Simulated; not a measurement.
## Bi started on a Ca site and Bi started on a Ca site, 5.84 Å apart on the ideal sites in rocksalt CaO, 64 atoms, charge 0

All numbers come from an electronic-structure code (PAW, plane waves, no spin–orbit coupling) at the single k point (¼, ¼, ¼) without its symmetry partners. The atoms were relaxed with PBEsol in a fixed cell; other functionals are single points on those atoms unless said otherwise. The valence top and gap of the host come from its small cell on a dense mesh, with the band extrema sought between the mesh points, lined up by the mean potential, PBEsol gap 3.54 eV, HSE06 gap 5.31 eV.

Relaxed structure:

```cif
data_structure
_symmetry_space_group_name_H-M 'P 1'
_symmetry_Int_Tables_number 1
_cell_length_a 9.5352
_cell_length_b 9.5352
_cell_length_c 9.5352
_cell_angle_alpha 90.000
_cell_angle_beta 90.000
_cell_angle_gamma 90.000
_cell_volume 866.94
loop_
_atom_site_label
_atom_site_type_symbol
_atom_site_fract_x
_atom_site_fract_y
_atom_site_fract_z
_atom_site_occupancy
O1 O 0.26339 0.98421 0.01614 1
O2 O 0.24889 0.99886 0.50409 1
O3 O 0.24456 0.51967 0.99461 1
O4 O 0.24728 0.50462 0.49798 1
O5 O 0.75226 0.99852 0.99972 1
O6 O 0.74859 0.99928 0.49990 1
O7 O 0.74730 0.50313 0.99954 1
O8 O 0.75061 0.50021 0.49963 1
O9 O 0.98319 0.26453 0.01624 1
O10 O 0.99785 0.24993 0.50408 1
O11 O 0.99751 0.75327 0.99974 1
O12 O 0.99826 0.74961 0.49992 1
O13 O 0.51881 0.24563 0.99454 1
O14 O 0.50361 0.24827 0.49795 1
O15 O 0.50207 0.74832 0.99952 1
O16 O 0.49920 0.75168 0.49962 1
O17 O 0.99962 0.00068 0.25011 1
O18 O 0.99490 0.99589 0.74555 1
O19 O 0.99814 0.50220 0.25245 1
O20 O 0.99975 0.49985 0.75041 1
O21 O 0.50115 0.99921 0.25239 1
O22 O 0.49885 0.00075 0.75037 1
O23 O 0.49706 0.49809 0.24554 1
O24 O 0.50241 0.50342 0.75070 1
O25 O 0.24598 0.24704 0.27413 1
O26 O 0.26931 0.27031 0.73226 1
O27 O 0.24927 0.74775 0.25375 1
O28 O 0.24946 0.75359 0.74817 1
O29 O 0.74672 0.25030 0.25377 1
O30 O 0.75262 0.25047 0.74814 1
O31 O 0.74795 0.74899 0.25114 1
O32 O 0.74840 0.74940 0.74864 1
Ca1 Ca 0.99816 0.99917 0.99766 1
Ca2 Ca 0.99861 0.99964 0.50027 1
Ca3 Ca 0.99831 0.50543 0.00119 1
Ca4 Ca 0.99974 0.50045 0.50039 1
Ca5 Ca 0.50438 0.99938 0.00112 1
Ca6 Ca 0.49943 0.00077 0.50036 1
Ca7 Ca 0.49416 0.49519 0.99789 1
Ca8 Ca 0.24727 0.24828 0.50292 1
Ca9 Ca 0.24972 0.75191 0.00194 1
Ca10 Ca 0.24666 0.75274 0.49925 1
Ca11 Ca 0.75098 0.25072 0.00191 1
Ca12 Ca 0.75173 0.24766 0.49924 1
Ca13 Ca 0.74894 0.74997 0.00056 1
Ca14 Ca 0.75102 0.75205 0.49937 1
Ca15 Ca 0.24950 0.00026 0.25541 1
Ca16 Ca 0.24654 0.99929 0.74993 1
Ca17 Ca 0.24471 0.49397 0.24167 1
Ca18 Ca 0.24726 0.50687 0.75224 1
Ca19 Ca 0.75004 0.00082 0.24974 1
Ca20 Ca 0.75009 0.99966 0.75026 1
Ca21 Ca 0.75063 0.49864 0.24603 1
Ca22 Ca 0.75269 0.50048 0.75333 1
Ca23 Ca 0.99919 0.25056 0.25546 1
Ca24 Ca 0.99836 0.24754 0.74995 1
Ca25 Ca 0.99977 0.75109 0.24976 1
Ca26 Ca 0.99865 0.75109 0.75028 1
Ca27 Ca 0.49292 0.24575 0.24158 1
Ca28 Ca 0.50589 0.24825 0.75223 1
Ca29 Ca 0.49762 0.75167 0.24605 1
Ca30 Ca 0.49948 0.75370 0.75331 1
Bi1 Bi 0.49674 0.49772 0.49958 1
Bi2 Bi 0.22463 0.22564 0.97535 1
```

Chemical potentials μ are those of reference phases of the elements at zero temperature by the same functional (the usual solids, diamond for C, grey Sn, and the molecules H2, N2, O2, F2, Cl2, Br2 and S8).

```csv
functional,E(defect) − E(host) − Σ nμ + q·E_VBM (eV),monopole (eV),alignment (eV),formation energy at E_F = VBM (eV),moment (μB),"wall time, shared host"
PBEsol,12.24,0.00,0.00,12.24,0 (no spin),3.7 min on 7 threads of Neoverse-V2 (relaxation)
HSE06,13.63,0.00,0.00,13.63,0 (no spin),7.1 min on 7 threads of Neoverse-V2
```

HSE06 one-electron levels near the gap (the ten most localised at most), from the host's valence top:

```tsv
level (eV)	spin	filling	atoms sharing it	element of the atom with most weight
-0.29	both	2.00	15.8	O
-0.25	both	2.00	22.0	spread
-0.22	both	2.00	17.7	O
-0.21	both	2.00	17.6	O
-0.08	both	2.00	14.9	O
-0.08	both	2.00	21.8	spread
0.78	both	2.00	8.6	O
0.82	both	2.00	9.3	Bi
4.28	both	2.00	6.0	Bi
```

The charge may sit partly in a band of the host, at the cell's one k point and not at the band edge; then the formation energy is too high and the charge correction doesn't apply as it stands.

All elements are taken at their own reference at once; growth conditions shift these energies, within the limits that competing phases set.

One k point and a cell of this size can leave errors of several tenths of an eV in such numbers.
